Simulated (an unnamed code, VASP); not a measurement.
This is a calculation of Ge for the unnamed code.

File input.yaml:

```yaml
crystal:
  lattice:
    - [-1.60842, 1.60842, 1.87318]
    - [1.60842, -1.60842, 1.87318]
    - [1.60842, 1.60842, -1.87318]
  atoms:
    - { symbol: Ge, position: [0.5, 0.5, 0.0] }
hamiltonian:
  xc: rpbe
  pseudopotentials: { kind: paw }
  dispersion: d3bj
kpoints:
  mp_grid: { grid: [12, 12, 12] }
scf:
  occupations: { method: fermi_dirac, width: 0.05 }
output:
  forces: true
  stress: true
  eigenvalues: true
relax:
  f_tol: 0.01
  max_steps: 40
  cell: { stress_tol: 0.05 }
```

Potentials or basis: unnamed-code PAW.

Command:

```bash
$ dft run input.yaml --threads 2 --pin off --max-ram 5632MiB --backend cpu --events-out ev --progress --plain --runs-dir out
```

**Question.** Set up the same calculation for VASP 6.6.1. Potentials there: VASP PAW PBE potentials, release 64 (Ge_d).

**Answer.** As run (the cutoff follows the program's own potentials):

File INCAR:

```
SYSTEM = Ge
PREC = Accurate
ENCUT = 600
EDIFF = 1E-6
ISMEAR = -1
SIGMA = 0.05
LREAL = .FALSE.
LASPH = .TRUE.
NELM = 60
ALGO = Normal
ISIF = 3
LWAVE = .FALSE.
LCHARG = .FALSE.
GGA = RP
IVDW = 12
IBRION = 2
NSW = 60
EDIFFG = -0.01
```

The input KPOINTS:

```
regular mesh
0
G
  12 12 12
  0 0 0
```

File POSCAR:

```
Ge
1.0
   -1.6084200000      1.6084200000      1.8731800000
    1.6084200000     -1.6084200000      1.8731800000
    1.6084200000      1.6084200000     -1.8731800000
Ge
1
Direct
    0.5000000000      0.5000000000      0.0000000000
```

Potentials or basis: VASP PAW PBE potentials, release 64 (Ge_d).

Command:

```console
$ cat potpaw_PBE.64/Ge_d/POTCAR > POTCAR
$ mpirun -np 1 vasp_std > vasp.out
```

Both were run:

|  | VASP | unnamed code | unnamed code less VASP |
| --- | --- | --- | --- |
| gap on the k mesh at the Fermi level, each at its own relaxed structure (eV) | none | none | - |
| relaxed volume (Å³/atom) | 15.50 | 15.26 | -0.238 |
| relaxed cell length with the largest relative difference (Å) | 2.756 | 2.707 | -0.0490 |
| energy change over the relaxation (meV/atom) | -265 | -298 | -33.5 |

A gap of «none» marks a metal or a gap that the smearing closes.

Caveats: the volume moved by over 15 %; pairwise dispersion overbinds metals, which lowers pressure and volume; the PAW data sets were made with another functional, which shifts forces and pressure a little (VASP); the plane-wave basis is chosen anew once the cell has moved, so the energies of steps on either side of that aren't comparable (unnamed code); the PAW data sets come from PBE, with cores solved anew for the run's functional, which leaves a small shift of forces and pressure (unnamed code).

How long it took:

|  | unnamed code | VASP |
| --- | --- | --- |
| wall time | 6.2 s | not given |
| run on | 2 threads | 1 core |
| processor | Intel Xeon 6975P-C (Granite Rapids) | Intel Xeon 6975P-C (Granite Rapids) |
| launch command | `dft run input.yaml --threads 2 --pin off --max-ram 5632MiB --backend cpu --events-out ev --progress --plain --runs-dir out` | `mpirun -np 1 vasp_std > vasp.out` |

Each run was timed once on a host shared with other jobs, which can slow it. The unnamed code's time covers its whole relaxation, of 11 steps. The unnamed code was a development build.
